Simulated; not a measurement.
Antifluorite Na₂Te, relaxed with r2SCAN, was run in a plane-wave code under altered settings. All numbers are computed, without spin polarisation but where a row says otherwise.

```
CELL_PARAMETERS angstrom
0.00000 3.63908 3.63908
3.63908 0.00000 3.63908
3.63908 3.63908 0.00000
ATOMIC_POSITIONS crystal
Te 0.00000 0.00000 0.00000
Na 0.25000 0.25000 0.25000
Na 0.75000 0.75000 0.75000
```

The base run's other keys:
```yaml
kpoints:
  mp_grid: { grid: [4, 4, 4] }
hamiltonian:
  xc: hse06
scf:
  occupations: { method: fixed }
  n_extra_bands: 4
```

It takes 12 iterations with 1893 plane waves at 420 eV and 8 k points, and leaves a mean stress of +0.10 GPa. The gap over this mesh is 2.886 eV. It ran on 4 threads of Intel(R) Xeon(R) 6975P-C (Granite Rapids), on a shared host.

Outcomes, with energy and stress as changes against the base:
```csv
setting,outcome,ΔF (meV/atom),Δ mean stress (GPa),gap on the mesh (eV),iterations,wall time
"PBE hybrid, exx coeff 0.05, omega 0.1 1/Å",converged,–,+0.3,2.295,9,5.7 s
"PBE hybrid, exx coeff 0.15, omega 0.1 1/Å",converged,–,+0.1,2.727,10,6 s
"PBE hybrid, exx coeff -0.2, omega 0.5 1/Å",refused,–,–,–,–,0.02 s
"PBE hybrid, exx coeff 0.1, omega 0.2078 1/Å",converged,–,+0.2,2.398,9,6.7 s
"kpoints.mp_grid.grid: [1, 1, 8]","converged, warned",+670,+3.5,2.676,14,3 s
```
A dash marks a value that wasn't obtained or can't be compared. Stress is positive in compression. Its mean hides that meshes of lower symmetry stress the axes unequally. The base took 6.8 s.

- PBE hybrid, exx coeff 0.05, omega 0.1 1/Å. That is 5 % exact exchange, screened with ω = 0.1 1/Å, against HSE06's 25 % screened at 0.208 1/Å. The mean stress moves by +0.3 GPa and the gap on the mesh by -0.591 eV (to 2.295). Totals of different functionals aren't comparable. The program warns that on this mesh the truncation of the exchange isn't bounded, so part of the change can be an error of the mesh.
- PBE hybrid, exx coeff 0.15, omega 0.1 1/Å. That is 15 % exact exchange, screened with ω = 0.1 1/Å, against HSE06's 25 % screened at 0.208 1/Å. The mean stress moves by +0.1 GPa and the gap on the mesh by -0.159 eV (to 2.727). Totals of different functionals aren't comparable. The program warns that on this mesh the truncation of the exchange isn't bounded, so part of the change can be an error of the mesh.
- PBE hybrid, exx coeff -0.2, omega 0.5 1/Å. The input is refused before any iteration. Error: invalid value for `hamiltonian.xc.exx.coeff`: must be finite and in (0, 1]; got -0.2
- PBE hybrid, exx coeff 0.1, omega 0.2078 1/Å. That is 10 % exact exchange, screened with ω = 0.2078 1/Å, against HSE06's 25 % screened at 0.208 1/Å. The mean stress moves by +0.2 GPa and the gap on the mesh by -0.488 eV (to 2.398). Totals of different functionals aren't comparable.
- kpoints.mp_grid.grid: [1, 1, 8]. The free energy moves by +670 meV an atom, the mean stress by +3.5 GPa and the gap on the mesh by -0.210 eV (to 2.676). The mesh breaks the crystal's symmetry, so the stress, and any force that symmetry no longer fixes, lose it too. The mesh is too coarse. Warned: symmetry narrowed by mesh.

Spin-orbit coupling is left out, which matters wherever the heavy atoms make up the band edges.

The program warns that its thresholds are loose for a hybrid's stress.

The meshes of the hybrids are coarse, so their gaps aren't converged to the digits shown.
